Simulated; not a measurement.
The cell is GaP as a honeycomb monolayer; cell and atoms were relaxed with r2SCAN. The sheet's in-plane cell has a = 3.869 Å, b = 3.869 Å (γ = 120.0°), and its outermost atoms lie 0.27 Å apart along the normal. Ga is surrounded by 3 P at 2.25 Å; P is surrounded by 3 Ga at 2.25 Å.

```
CELL_PARAMETERS angstrom
3.86904 0.00000 0.00000
-1.93452 3.35069 0.00000
0.00000 0.00000 24.60000
ATOMIC_POSITIONS crystal
Ga 0.33333 0.66667 0.32780
P 0.66667 0.33333 0.33887
```
Two periodic directions, a and b.

4 runs of the program on this cell differ in the functional (and in the settings that go with it). Levels are in eV from each run's valence top; v1 is the last filled band, c1 the first empty one.

Run A, mean stress 0.0 N/m (compression positive):
```
point      v4     v3     v2     v1    c1    c2
    Γ  -11.65  -2.37  -0.62  -0.62  2.19  4.45
    M   -9.85  -6.54  -2.19  -0.42  2.43  2.87
    K   -9.47  -6.54  -3.95   0.00  2.55  6.26
```

Run B, mean stress -0.1 N/m (compression positive):
```
point      v4     v3     v2     v1    c1    c2
    Γ  -12.09  -2.49  -0.62  -0.62  2.76  4.87
    M  -10.23  -6.76  -2.24  -0.44  2.97  3.40
    K   -9.84  -6.74  -4.08   0.00  3.08  6.77
```

Run C, mean stress -1.0 N/m (compression positive):
```
point      v4     v3     v2     v1    c1    c2
    Γ  -11.24  -2.34  -0.64  -0.64  1.48  4.01
    M   -9.49  -6.47  -2.15  -0.43  1.98  2.42
    K   -9.11  -6.49  -3.89   0.00  2.16  5.72
```

Run D, mean stress +1.1 N/m (compression positive):
```
point      v4     v3     v2     v1    c1    c2
    Γ  -11.19  -2.28  -0.60  -0.60  1.69  3.98
    M   -9.46  -6.36  -2.10  -0.41  2.13  2.56
    K   -9.09  -6.37  -3.82   0.00  2.29  5.86
```

Q: Match the runs to LDA, PBE, r2SCAN, r2SCANh.

A: A is r2SCAN, B is r2SCANh, C is LDA, D is PBE. In order of the gap: LDA 1.48, PBE 1.69, r2SCAN 2.19, r2SCANh 2.76 eV.

Note: simulated data, non-magnetic, for a generated structure that need not be the stable one.

The program warns that its thresholds are loose for a hybrid's stress.

The meshes of the hybrids are coarse, so their gaps aren't converged to the digits shown.

Wall times with 2 atoms in the input: LDA single point, 4.1 s on 2 threads; PBE band structure, 5.6 s on 2 threads; PBE relaxation, 5.8 s on one NVIDIA H100 GPU, with 2 threads; r2SCAN relaxation, 9.9 s on one NVIDIA H100 GPU, with 2 threads; r2SCAN single point, 11 s on 2 threads; r2SCANh single point, 22 s on one NVIDIA H100 GPU, with 2 threads. They ran on 2 threads of AMD EPYC 7R13 (Zen 3), plus one NVIDIA H100 GPU for 3 of the runs. Each time covers all that its run computed. The hosts were shared, so the times are rough. The program was a development build.
